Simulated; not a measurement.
# The polar optical mode of GaAs at -0.4 GPa, worked through

All numbers below come from DFT LDA, scalar-relativistic, plane waves, PAW. Plane waves to 420 eV; Γ-centred k mesh 8×8×8; fixed occupations. No spin polarisation. Phonons by linear response, acoustic sum rule imposed.

The cell is fixed (symmetry leaves no force on the atoms) and stands under -0.4 GPa:
```cif
data_structure
_symmetry_space_group_name_H-M 'P 1'
_symmetry_Int_Tables_number 1
_cell_length_a 3.9683
_cell_length_b 3.9683
_cell_length_c 3.9683
_cell_angle_alpha 60.000
_cell_angle_beta 60.000
_cell_angle_gamma 60.000
_cell_volume 44.19
loop_
_atom_site_label
_atom_site_type_symbol
_atom_site_fract_x
_atom_site_fract_y
_atom_site_fract_z
_atom_site_occupancy
Ga1 Ga 0.00000 0.00000 0.00000 1
As1 As 0.25000 0.25000 0.25000 1
```

The cell is the ideal cubic zincblende prototype. The run warned that the force constants aren't converged on this k mesh, so the frequencies and all that is formed from them are rough.

Linear response gives ν_TO = 267.4 cm⁻¹, Born charges ±2.071 e (positive on Ga) and ε∞ = 14.154. The primitive cell holds 44.187 Å³, and the masses are 69.723 and 74.922 amu.

Task: Find ν_LO and the static dielectric constant.

Result: The long-wave field adds a restoring force: ω_LO² − ω_TO² = Z*²e²/(ε_vac ε∞ μV). In these units ν_LO² − ν_TO² = 4.92064×10⁷ Z*²/(μ V ε∞) cm⁻², with μ = m₁m₂/(m₁ + m₂) = 36.114 amu: 9341 cm⁻². So ν_LO = √(267.4² + 9341) = 284.3 cm⁻¹, and the run gives 284.3. Lyddane–Sachs–Teller then gives ε0 = ε∞ (ν_LO/ν_TO)² = 16.00, against 16.00 in the run (it forms both from the same three quantities, so the match checks the arithmetic only). Between ν_TO and ν_LO the dielectric function is negative and an undamped crystal reflects fully: a reststrahlen band from 35.2 to 37.4 μm.

Task: What do the Clausius–Mossotti polarisability and the Szigeti charge come to?

Result: With the Lorentz local field, α = (3V/4π)(ε∞ − 1)/(ε∞ + 2) = 8.59 Å³ for the pair, and e_S = 3Z*/(ε∞ + 2) = 0.38 e. The Born charge includes the electrons' response to the dipole's own local field, and e_S takes that enhancement out. The Lorentz field assumes point-like polarisable ions, a poor picture once ε∞ is this large, since the electron clouds then overlap or are shared, so both numbers are formal here.

Task: How strongly does a slow electron couple to the LO mode?

Result: For one isotropic parabolic band, Fröhlich's constant is α_F = (1/ε∞ − 1/ε0) √(m* Ry/ħω_LO), with Ry = 13.606 eV, ħω_LO = 35.3 meV and m* in free-electron masses: α_F = 0.0082 × 19.65 × √m* = 0.16 √m*. The band mass isn't part of this run; for m* = 0.1, 0.3 and 1 it gives 0.05, 0.09, 0.16. In weak coupling the polaron lies α_F ħω_LO below the band edge (3 meV at m* = 0.3) with a mass m*(1 + α_F/6); past α_F of about 5 or 6 that expansion fails. A semilocal functional's ε∞ tends to be too large, which taken alone lowers α_F.

Cost: 1 run of about 1.8 core-minutes, on Intel Xeon Platinum 8259CL (Skylake/Cascade Lake) (shared hosts).

The modest separation of ν_TO and ν_LO, and the small step from ε∞ to ε0, fit a mainly covalent sp³ network in which electrons do most of the screening. A Born charge of 2.071 e doesn't contradict this: it measures how bond charge shifts as the sublattices move, not a static ionic charge.

Both dielectric constants lie well above the measured values for GaAs, and the LO–TO splitting is too small. The likely main cause is the LDA's underestimated band gap, which makes virtual interband transitions too easy; incomplete k-point sampling may contribute. The excess electronic screening weakens the long-range field that stiffens the LO mode, but it largely cancels from the lattice contribution ε0 − ε∞, which is set by the Born charge, the TO frequency, the reduced mass and the cell volume. That difference is therefore probably more reliable than either constant alone. With a single volume, nothing follows about how pressure changes the polar response.
